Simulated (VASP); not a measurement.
# GeH2C: single point with PBE+D3(BJ)

Slab: GeH2C, a slab with vacuum.

```
C Ge H
1.0
     3.25251    0.00000    0.00000
    -1.62626    2.81676    0.00000
     0.00000    0.00000   32.00000
C Ge H
1 1 2
Direct
  0.33333 0.66667 0.50963
  0.66667 0.33333 0.49045
  0.33333 0.66667 0.54406
  0.66667 0.33333 0.44211
```

The cell was built by a generator and needn't be a form met in nature.

```
Program                : VASP 6.6.1
Task                   : single point
Functional             : PBE
Dispersion             : D3(BJ)
Potentials or basis    : VASP PAW PBE potentials, release 64 (C, Ge_d, H)
Cutoff                 : 520 eV
k mesh                 : 9 × 9 × 1
Occupations            : gaussian, width 0.1 eV
Spin                   : no spin polarisation
Dipole correction      : yes
Further INCAR settings : ALGO = Fast; EDIFF = 1e-07; NBANDS = 18
```

```json
{"Largest force": "0.034 eV/Å", "Band gap on the k mesh": "3.34 eV, direct", "Dispersion energy per atom": "-0.079 eV", "Ionisation potential of the upper face": "4.22 eV"}
```

Forces on the atoms (eV/Å):
```
C    0.000  0.000 -0.034
Ge   0.000  0.000 -0.021
H    0.000  0.000  0.024
H    0.000  0.000  0.030
```

Levels at points of the mesh, in eV from the valence-band top:
```tsv
k point	band 7	band 8	band 9	band 10	band 11	band 12	band 13	band 14
(0.00, 0.00, 0.00)	-7.45	-2.56	0.00	0.00	3.34	4.22	4.43	4.89
```

It took 110 s on 1 thread of Intel(R) Xeon(R) Platinum 8259CL CPU @ 2.50GHz (Skylake/Cascade Lake) (shared host), peak memory 0.41 GiB.

Expect the measured gap to be larger: semilocal functionals such as PBE lack the derivative discontinuity.
